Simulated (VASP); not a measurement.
# HfO₂: G0W0 on PBE, by tags set and frequency points

HfO₂, Fm-3m (no. 225), 3 atoms in the cell. PBE, GW; PAW potentials Hf_sv_GW, O_GW (PBE set).

| Tags set | Frequency points | Quasiparticle gap on the mesh (eV) | Gap of the starting point on the mesh (eV) | Quasiparticle gap at the zone centre (eV) | Starting gap at the zone centre (eV) | Correction of the gap between the band edges on the mesh (eV) | Time (s) |
|---|---|---|---|---|---|---|---|
| NOMEGA = 48, OMEGAMAX left out | 48 | 6.04 | 4.41 | 6.04 | 4.41 | 1.63 | 14 |
| NOMEGA = 48, OMEGAMAX = 30 | 48 | 5.96 | 4.41 | 5.97 | 4.41 | 1.56 | 13 |
| NOMEGA = 96, OMEGAMAX left out | 96 | 5.94 | 4.41 | 5.95 | 4.41 | 1.53 | 14 |
| NOMEGA = 96, OMEGAMAX = 30 | 96 | 5.96 | 4.41 | 5.96 | 4.41 | 1.55 | 14 |
| NOMEGA = 96, OMEGAMAX = 20 | 96 | 5.93 | 4.41 | 5.94 | 4.41 | 1.53 | 14 |
| NOMEGA = 96, OMEGAMAX = 60 | 96 | 5.95 | 4.41 | 5.96 | 4.41 | 1.55 | 14 |
| NOMEGA = 200, OMEGAMAX left out | 200 | 5.92 | 4.41 | 5.92 | 4.41 | 1.51 | 15 |
| NOMEGA = 200, OMEGAMAX = 30 | 200 | 5.89 | 4.41 | 5.89 | 4.41 | 1.48 | 15 |

Limits: spin-orbit coupling is left out, which changes the gap somewhat with Hf; the gaps are those between levels on the mesh, so a band edge that lies off it isn't seen; an odd mesh misses the points of the zone boundary, where band edges often lie.

## Input of the first row

INCAR.step1:
```
SYSTEM = HfO2
  ALGO = Normal
  EDIFF = 1E-8
  ENCUT = 500
  GGA = PE
  ISMEAR = 0
  KPAR = 4
  LASPH = .True.
  LCHARG = .False.
  LREAL = .False.
  LWAVE = .True.
  NELM = 150
  PREC = Accurate
  SIGMA = 0.05
```

INCAR.step2, as INCAR.step1 but for:
```
- ALGO = Normal
- NELM = 150
+ ALGO = Exact
+ ISTART = 1
+ LOPTICS = .True.
+ NBANDS = 164
+ NELM = 1
```

INCAR.step3:
```
SYSTEM = HfO2
  ALGO = EVGW0
  ENCUT = 500
  ENCUTGW = 160
  GGA = PE
  ISMEAR = 0
  ISTART = 1
  KPAR = 4
  LASPH = .True.
  LCHARG = .False.
  LREAL = .False.
  LWAVE = .False.
  NBANDS = 164
  NBANDSGW = 16
  NELMGW = 1
  NOMEGA = 48
  PREC = Accurate
  PRECFOCK = Fast
  SIGMA = 0.05
```

KPOINTS:
```
k-points
0
Gamma
  3 3 3
```

POSCAR:
```
HfO2
1.0
    0.0000000000      2.5575000000      2.5575000000
    2.5575000000      0.0000000000      2.5575000000
    2.5575000000      2.5575000000      0.0000000000
Hf O
1 2
Direct
    0.0000000000      0.0000000000      0.0000000000
    0.7500000000      0.7500000000      0.7500000000
    0.2500000000      0.2500000000      0.2500000000
```

Commands (each step's output is kept before the next begins):
```
cat potpaw_PBE.64/Hf_sv_GW/POTCAR potpaw_PBE.64/O_GW/POTCAR > POTCAR
cp INCAR.step1 INCAR
mpirun -np 4 vasp_std > vasp.out
cp INCAR.step2 INCAR
mpirun -np 4 vasp_std > vasp.out
cp INCAR.step3 INCAR
mpirun -np 4 vasp_std > vasp.out
```

Changes of the last row against the first:
```
(step 3)
- NOMEGA = 48
+ NOMEGA = 200
+ OMEGAMAX = 30
```

VASP 6.6.1 took 14 s on 4 cores (Intel Xeon 6975P-C (Granite Rapids)), a shared host.
